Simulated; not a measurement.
Level of theory: DFT PBE, scalar-relativistic, plane waves, PAW. All cells share a 420 eV cutoff and Γ-centred k meshes spaced at most about 0.3 Å⁻¹ (about 0.25 or finer for metals, 2π included). No spin polarisation.

These are static total energies at zero pressure.

Problem. Order these relaxed structures of Sn₂As₃ by energy, lowest first, with the energy over the lowest of them.
A.

```
Sn As
1.0
     5.24817    0.00000    0.00000
     0.00000    5.24817    0.00000
     0.00000    0.00000    5.24817
Sn As
2 3
Direct
  0.50000 0.50000 0.50000
  0.00000 0.00000 0.00000
  0.50000 0.00000 0.00000
  0.00000 0.50000 0.00000
  0.00000 0.00000 0.50000
```

B.

```
Sn As
1.0
     3.92513    0.00000    0.00000
     0.00000    3.92513    0.00000
     0.00000    0.00000    8.60210
Sn As
2 3
Direct
  0.00000 0.00000 0.70127
  0.50000 0.50000 0.27362
  0.50000 0.00000 0.95999
  0.00000 0.50000 0.95999
  0.00000 0.00000 0.37514
```

C.

```
Sn As
1.0
     4.87434    0.00000    0.00000
     0.00000    3.83893    4.28985
     0.00000   -3.83893    4.28985
Sn As
2 3
Direct
  0.00000 0.48198 0.48198
  0.50000 0.75322 0.75322
  0.50000 0.23197 0.71267
  0.50000 0.71267 0.23197
  0.50000 0.27994 0.27994
```

Solution. B (0 meV/atom), C (19 meV/atom), A (533 meV/atom). Forms: B P4mm; C Amm2; A Pm-3m. Counting As atoms around Sn (those within 1.25 times the shortest such distance or 1.15 times the sum of covalent radii, 1.27 where that leaves under three; a plus sign parts nearer from farther groups; the shortest distance is added where it exceeds 1.18 times the sum of covalent radii; a slash parts the counts of unlike sites): B has Sn 5/4+4; C has Sn 2+2/6; A has Sn 6/12 from 3.7 Å. C holds As–As units of three or more atoms (shortest 2.48 Å) (bonds between like non-metal atoms; other contacts aren't counted). All come from invented guesses. The lowest form computed isn't among them: it has the tetradymite type, space group R-3m (No. 166), 24.2 Å³/atom and lies 185 meV/atom below the best shown. Even the lowest of the cells shown lies +0.21 eV/atom against the elements.

For metals, differences of a few meV/atom aren't resolved. In P4mm, Amm2, Pm-3m an odd number of electrons in the primitive cell allows no gap without spin; a larger cell or a magnetic state could open one. Cells relaxed within their symmetry can be saddle points. Some types were kept out of the candidates beforehand, so the set may lack a known form.
